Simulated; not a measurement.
Equilibrium volume of Co by functional

```cif
data_structure
_symmetry_space_group_name_H-M 'P 1'
_symmetry_Int_Tables_number 1
_cell_length_a 2.4954
_cell_length_b 2.4954
_cell_length_c 4.0318
_cell_angle_alpha 90.000
_cell_angle_beta 90.000
_cell_angle_gamma 120.000
_cell_volume 21.74
loop_
_atom_site_label
_atom_site_type_symbol
_atom_site_fract_x
_atom_site_fract_y
_atom_site_fract_z
_atom_site_occupancy
Co1 Co 0.33333 0.66667 0.25000 1
Co2 Co 0.66667 0.33333 0.75000 1
```

The runs use the primitive cell with vectors (2.495, 0.000, 0.000), (-1.248, 2.161, 0.000), (0.000, 0.000, 4.032) Å, to which the k mesh refers.

The structure comes from a relaxation in the same program, started in the hcp type, and has space group P6_3/mmc. Whether it is a known phase or the ground state wasn't checked.

All-electron LAPW, scalar-relativistic.

Settings: a Γ-centred 17×17×9 k mesh, Fermi–Dirac smearing of 0.05 eV, basis error target 0.25 meV/atom, spin-polarised from start moments Co1 2, Co2 2 μB.

With PBE, a Birch–Murnaghan fit over five volumes gives V0 = 10.86 Å³/atom, B0 = 213.7 GPa and B0′ = 4.43. At the listed cell (10.87 Å³/atom) the functionals give these pressures:

```
functional  P (GPa)
       PBE    -0.12
       LDA   -18.43
    PBEsol   -10.17
    r²SCAN    -5.00
```

Question: Taking the stiffness at this cell, B = B0 + B0′P = 213.2 GPa, to hold for all functionals, estimate each one's zero-pressure volume for this shape.

Answer: Murnaghan's form from the cell, V0 = V (1 − B0′P/B)^(−1/B0′), gives LDA 10.10, PBEsol 10.41, r²SCAN 10.63 Å³/atom, against 10.86 for PBE; in length, LDA -2.4 %, PBEsol -1.4 %, r²SCAN -0.7 % from PBE. Each functional's own stiffness differs, by 20 to 30 % at times, and the shifts of volume are uncertain by as much.

Cost: 8 timed runs behind this (inputs of 2 atoms) took 89 s to 2.6 min of wall time each (median 98 s), on one thread (processor not recorded). The program was a development build.
